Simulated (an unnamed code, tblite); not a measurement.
# CdIBr with GFN1-xTB from a Python script

These are simulated results from tblite 0.8.0, not measurements. The cell was built from a prototype and was relaxed with r2SCAN in plane waves (unnamed code). It may be hypothetical. It is a single sheet, repeated along a and b, with vacuum along c. All runs are without spin polarisation.

The sheet's in-plane cell has a = 4.164 Å, b = 4.164 Å (γ = 120.0°), and its outermost atoms lie 3.26 Å apart along the normal. Cd has 3 Br at 2.83 Å and 3 I at 2.98 Å; Br has 3 Cd at 2.83 Å; I has 3 Cd at 2.98 Å.

tblite solves periodic systems at the zone centre alone, so the script builds a cluster of 3×3×1 conventional cells (27 atoms), which folds in a coarse mesh of k points.

run.py reads:

```python
import json
from ase import Atoms
from ase.build import make_supercell
from ase.units import Bohr, GPa, Hartree
from tblite.interface import Calculator

atoms = Atoms(['Cd', 'Br', 'I'],
              cell=[[4.164322, 0.0, -0.0], [-2.082161, 3.606408, -0.0], [-0.0, -0.0, 30.305315]],
              scaled_positions=[[0.0, -0.0, 0.299809], [0.333333, 0.666667, 0.349354], [0.666667, 0.333333, 0.24177]],
              pbc=True)
cluster = make_supercell(atoms, [[3, 0, 0], [0, 3, 0], [0, 0, 1]])
calc = Calculator('GFN1-xTB', cluster.numbers, cluster.positions / Bohr, lattice=cluster.cell[:] / Bohr, periodic=cluster.pbc)
calc.set('temperature', 0.02 / Hartree)
calc.set('max-iter', 150)
res = calc.singlepoint()
levels = res.get('orbital-energies') * Hartree
nv = round(res.get('orbital-occupations').sum() / 2)
cells = len(cluster) // len(atoms)
out = {'energy_per_cell': res.get('energy') * Hartree / cells, 'homo': levels[nv - 1], 'lumo': levels[nv],
       'stress': (-res.get('virial') * Hartree / cluster.get_volume() / GPa).tolist(), 'charges': res.get('charges')[:len(atoms)].tolist(), 'electrons': 2 * nv / cells}
json.dump(out, open('results.json', 'w'))
for key, value in out.items():
    print(key, value)
```

Command: `python run.py`.

What it printed:

```
------------------------------------------------------------
  cycle        total energy    energy error   density error
------------------------------------------------------------
      1     -78.69081328665  -7.8603580E+01   4.6692054E-01
      2     -78.89586531883  -2.0505203E-01   2.4380125E-01
      3     -78.33037653771   5.6548878E-01   2.1617620E-01
      4     -79.13494789365  -8.0457136E-01   7.9114886E-02
      5     -79.17388876829  -3.8940875E-02   4.3852974E-03
      6     -79.17391114306  -2.2374777E-05   3.5078422E-03
      7     -79.17392722966  -1.6086599E-05   1.3741779E-04
      8     -79.17392726496  -3.5292331E-08   9.2142117E-06
------------------------------------------------------------

energy_per_cell -239.38136643020763
homo -10.456982925026054
lumo -6.9431899864071465
stress [[0.37366973836250883, -1.061269369872384e-05, 2.304517367692227e-06], [-1.0612693698660537e-05, 0.37365864375882735, -1.395021229879921e-06], [2.304517367709538e-06, -1.395021229895815e-06, -0.16590770523322976]]
charges [0.26648591459543813, -0.16420815334450048, -0.10227175582376072]
electrons 16.0
```

The cycle table is in hartree for the whole cluster, and the lines after it are in eV (the energy for one cell). The printed stress is in GPa and positive in compression, and the pressure is its mean diagonal, here averaged over the vacuum too.

GFN1-xTB gives a gap of 3.51 eV. On the same cell, plane-wave PBE (unnamed code, 12×12×1 k points and the special points) gives a gap of 2.60 eV and r2SCAN a gap of 3.14 eV; on shared hosts these took about 31 and 75 core-seconds on the 3-atom cell. Spin-orbit coupling, left out in all these runs, can cut or reorder the gap by tenths of an eV, up to about 1 eV with Pb or Bi. xTB was fitted to molecules, so gaps, charges and pressures of solids can be far off, and the gap also depends on the size of the cluster.

xTB was fitted mostly to molecules, and a small cluster samples few k points, so gaps, pressures and kinks along a curve can be far from a solid's.

No spin-orbit coupling is included; it can move band edges with weight on the heavy atoms by tenths of an eV.
